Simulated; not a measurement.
Is this Cd2HgO3 structure stable?

The cell was found from a structure generator's guess, not taken from experiment.

Theory: DFT PBE, scalar-relativistic, plane waves, PAW. The final run on the 6-atom cell used 420 eV, a Γ-centred 12×12×4 mesh, 0.10 eV smearing and no spin polarisation.

```xyz
6
Lattice="3.0178 -1.7409 0.0000 3.0178 1.7409 0.0000 -2.0935 0.0000 9.0008" Properties=species:S:1:pos:R:3 pbc="T T T"
Cd    4.0220    0.0000    1.3390
Cd   -0.0798    0.0000    7.6618
Hg    1.9711    0.0000    4.5004
O     2.0098    0.0000    2.5056
O     0.0000    0.0000    0.0000
O     1.9324    0.0000    6.4952
```

The zero of energy is the elements' standard structures at the same level (O₂ as a molecule); no fitted shifts are applied. The references include crystalline Hg.

**Question.** These tests were run: energy against the elements; phonons at Γ. What do they show?

**Answer.**

| test | result |
| --- | --- |
| energy against the elements | −0.80 eV/atom |
| phonons at Γ | lowest optical mode 61 cm⁻¹ |

It fails none of these tests. Other phases of the system weren't compared here, so this isn't yet thermodynamic stability. Phonons away from Γ weren't computed.

Spin–orbit coupling, which can matter for Hg, is left out. The run for the phonons used a 12×12×4 k mesh and Fermi–Dirac smearing of 0.15 eV.

Wall times, where recorded: PBE single point (6 atoms), 3.1 s; PBE cell relaxation (2 runs, 6 atoms), 46 s to 1.8 min each; PBE phonon run, 16 min. They ran on one thread of Intel Xeon 6975P-C (Granite Rapids). The times give a sense of scale, and aren't a controlled comparison. The hosts were shared with other jobs. The program was a development build.
